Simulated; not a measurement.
**Energy ranking of Ca3SiN structures**

Level of theory: DFT PBE, scalar-relativistic, plane waves, PAW. Settings: cutoff 420 eV, Γ-centred meshes spaced at most about 0.3 Å⁻¹, and about 0.25 Å⁻¹ or finer for metals (2π included), Gaussian smearing. Spin is collinear in cells that carry moments; the others ran without spin or lost their moments.

Energies over the elements count from the elements' standard structures at the same level (N₂ as a molecule), with no fitted energy shifts.

Temperature and zero-point effects are left out. Only the structures computed here compete, so a lower one can exist. A magnetic state wasn't ruled out in cells without spin, among them Pm-3m at 22.1 Å³/atom, P-62m, P4mm. The magnetic state reached may not be the lowest.

Invented guesses were relaxed alike, and ends that match in structure, energy and magnetic state were merged. ΔE counts from the first row. Coordination counts Ca or Si atoms around N (for each partner element, those within 1.25 times its shortest distance or 1.15 times the sum of covalent radii, where it is the nearest in units of that sum or under 1.3; the shortest distance is added where it is long for a bond). The ends were matched against large subsets of the Crystallography Open Database and the Materials Project, so a missing match doesn't prove that a structure is unreported.

| # | reached from | type and space group | atoms | Å³/atom | coordination | ΔE (meV/atom) | gap on mesh (eV) | moments | in databases |
| --- | --- | --- | --- | --- | --- | --- | --- | --- | --- |
| 1 | Rb3AuO type (Pm-3m) | antiperovskite, Pm-3m (No. 221) | 5 | 22.1 | N 6 | 0 | 0.00 | none | no match |
| 2 | random cell | P-62m (No. 189) | 5 | 31.6 | N 5 | 529 | 0.00 | none | no match |
| 3 | RbNbO3 type (P4mm) | P4mm (No. 99) | 5 | 30.2 | N 4 | 789 | 0.00 | none | no match |
| 4 | SrCuO3 type (Pm-3m) | antiperovskite, Pm-3m (No. 221) | 5 | 33.9 | N 12 from 3.9 Å | 1288 | 0.00 | parallel, 1.3 μB | no match |

The lowest: Space group Pm-3m (No. 221), cubic, a = 4.800 Å. Ca is surrounded by 2 N at 2.40 Å, 4 Si at 3.39 Å and 8 Ca at 3.39 Å; around Si lie 12 Ca at 3.39 Å; N is surrounded by 6 Ca at 2.40 Å. Its energy over the elements is −0.62 eV/atom. It lies below the elements, which doesn't yet make it stable against other compounds or structures. An observed structure of this formula, if there is one, may be missing.

```cif
data_structure
_symmetry_space_group_name_H-M 'P 1'
_symmetry_Int_Tables_number 1
_cell_length_a 4.8003
_cell_length_b 4.8003
_cell_length_c 4.8003
_cell_angle_alpha 90.000
_cell_angle_beta 90.000
_cell_angle_gamma 90.000
_cell_volume 110.62
loop_
_atom_site_label
_atom_site_type_symbol
_atom_site_fract_x
_atom_site_fract_y
_atom_site_fract_z
_atom_site_occupancy
Ca1 Ca 0.50000 0.00000 0.00000 1
Ca2 Ca 0.00000 0.50000 0.00000 1
Ca3 Ca 0.00000 0.00000 0.50000 1
Si1 Si 0.50000 0.50000 0.50000 1
N1 N 0.00000 0.00000 0.00000 1
```

The second: Space group P-62m (No. 189), hexagonal, a = 6.936 Å, c = 3.789 Å. Ca has 1 N at 2.29 Å and 2 Si at 2.97 Å; Si is surrounded by 2 N at 1.89 Å and 6 Ca at 2.97 Å; N has 2 Si at 1.89 Å and 3 Ca at 2.29 Å. Counting Ca or Si atoms around N, the first has N 6 and the second has N 5. Cells relaxed within their symmetry can be saddle points.

Space group P-62m (No. 189). a = 6.936 Å, b = 6.936 Å, c = 3.789 Å, α = 90.00°, β = 90.00°, γ = 120.00°
```json
{"atom": "Ca", "site": "3f", "symmetry": "m2m", "x": "0.3297", "y": "0.0000", "z": "0.0000"}
{"atom": "Si", "site": "1b", "symmetry": "-62m", "x": "0.0000", "y": "0.0000", "z": "0.5000"}
{"atom": "N", "site": "1a", "symmetry": "-62m", "x": "0.0000", "y": "0.0000", "z": "0.0000"}
```

Some structure types and database cells were kept out of the candidates from the start, so a known form may be missing.
